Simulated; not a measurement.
An input:

```yaml
crystal:
  lattice:
    - [-1.6174147541, 1.6174147541, 1.6174147541]
    - [1.6174147541, -1.6174147541, 1.6174147541]
    - [1.6174147541, 1.6174147541, -1.6174147541]
  atoms:
    - { symbol: Au, position: [0.0, 0.0, 0.0] }
hamiltonian:
  xc: revpbe
  pseudopotentials:
    kind: paw
    paw:
      Au: "pseudopotentials/Au.paw"
basis:
  ecutwfc: 420
  fft_grid_basis: typed
kpoints:
  mp_grid: { grid: [15, 15, 15], shift: [0, 0, 0] }
magnetization:
  spin_polarized: false
scf:
  occupations: { method: fermi_dirac, width: 0.1 }
  lower_state_search: "off"
output:
  stress: true
```

and its output:

```
Engine: dft, aarch64-unknown-linux-gnu
Pseudopotentials: kind: paw
Pseudopotential: Au, paw, valence charge 19, recommended cutoff 420 eV (normal) 
Functional definition: revPBE
  parameter kappa = 1.245
  parameter beta = 0.06672455060314922
  exchange = pbe_x(kappa = kappa, mu = beta*pi^2/3)
  correlation = pbe_c(beta = beta)
Crystal: 1 atoms, lattice volume = 16.925 Å³
Basis set: ecut = 420 eV, 321 PW (Γ)
Bands: 14, of which v1, the nominal top of the filled ones, is band 10 counted from 1 (9 counted from 0)
Symmetry: 48 space group operations
Space group: Im-3m (ITA 229), of the structure as read, at distance tolerance 2.6e-5 Å
k-points: 120 of 3375
Non-local potential: Au, projectors of the file, l = 0: 3, l = 1: 2, l = 2: 2, l = 3: 1
PAW form: soft (Blöchl's): semilocal exchange-correlation on the pseudo side does not see the compensation charge
PAW frozen core: Au, regenerated for the run's functional, and the local potential with it (the file was generated under x = pbe(κ = 0.804, μ = 0.2195149727645171), c = pbe(β = 0.06672455060314922))
PAW one-centre angular grid: Au, 590 points (default); XC on 64 Gauss nodes
Initial density: superposition of atomic densities (neutral atoms: chi_scale 0, normalization atom), corrected by the library's trained network
Initial wavefunctions: pseudopotential atomic-orbital guess
Functional: x = revpbe(κ = 1.245, μ = 0.2195149727645171), c = pbe(β = 0.06672455060314922)
SCF iter   1: F=—  HF=-13159.331131 eV  |F-HF|=—  |Δ(HF+E_count)|=         —  Δρ=3.42e-3  dr2=1.66e-3  ethr=1.77e-3  ⟨swp⟩=4.4  Hψ=8389  notcnv=0
SCF iter   2: F=—  HF=-13159.331177 eV  |F-HF|=—  |Δ(HF+E_count)|=   4.66e-5  Δρ=1.54e-3  dr2=2.79e-4  ethr=8.73e-6  ⟨swp⟩=2.0  Hψ=3193  notcnv=0
SCF iter   3: F=—  HF=-13159.331210 eV  |F-HF|=—  |Δ(HF+E_count)|=   3.30e-5  Δρ=3.71e-4  dr2=8.80e-6  ethr=1.47e-6  ⟨swp⟩=2.1  Hψ=2255  notcnv=0
SCF iter   4: F=—  HF=-13159.331218 eV  |F-HF|=—  |Δ(HF+E_count)|=   8.14e-6  Δρ=5.00e-5  dr2=1.76e-7  ethr=4.63e-8  ⟨swp⟩=2.0  Hψ=2630  notcnv=0
iter 5 did not close the SCF: its close was put off for the readings that it lacked (scf_convergence_deferred on its scf_iter line)
SCF iter   5: F=-13159.331218 eV  HF=-13159.331219 eV  |F-HF|=4.08e-9  |Δ(HF+E_count)|=   7.82e-8  Δρ=1.02e-5  dr2=1.67e-8  ethr=9.27e-10  ⟨swp⟩=2.6  Hψ=2819  notcnv=0
SCF iter   6: F=-13159.331219 eV  HF=-13159.331219 eV  |F-HF|=2.67e-10  |Δ(HF+E_count)|=   1.70e-9  Δρ=1.66e-6  dr2=2.18e-10  ethr=8.77e-11  ⟨swp⟩=1.9  Hψ=5057  notcnv=0
SCF 1 converged in 6 iterations: F = -13159.331219 eV  dr2 = 2.18e-10
SCF converged after 6 iterations
Free energy (F): -13159.331219 eV
Harris-Foulkes:  -13159.331219 eV  (|F-HF|=2.67e-10)
Internal energy: -13159.320286 eV  (E = F + TS)
E sigma→0 (E₀):  -13159.325752 eV
Entropy (-TS):   -0.010932 eV (-10.932 meV/atom)
Fermi energy:    20.821742 eV
--- Per-component energies (eV) ---
  E_band       = -202.448749
  E_kinetic    = 605.645233
  E_local      = -1693.488730  (includes V_loc(G=0)·N_el)
  E_nonlocal   = 73.698409
  E_hartree    = 724.233248
  E_xc         = -228.556004
  E_vxc        = -275.701061  (∫ρ·V_xc dr)
  E_paw        = -9716.751342  (= ΣΔE_a)
  E_vpaw       = -361.070364  (= ΣTr[D̂ρ^β])
  E_aug_tail   = 0.001462  (compensation charges beyond the density's cutoff)
  E_ewald      = -2924.068387
  E_core_change = -0.034176  (= ΣΔE_core)
  E_smearing   = -0.010932  (= −TS)
  E_closure    = 0.000000  (closes the sum)
  Σ components = -13159.331219   (vs F -13159.331219, Δ=0.00e0)
--- Stress (GPa, compression-positive) ---
       13.596810       0.000000      -0.000000
       -0.000000      13.596810      -0.000000
        0.000000       0.000000      13.596810
  P = ⅓ Tr σ = 13.5968 GPa (135.968 kbar)
```

Time and hardware: the revPBE equation of state behind this took 0.93 s (wall time) on 2 threads of Arm Neoverse V1. The host was shared, so the time is rough. The program was a development build.
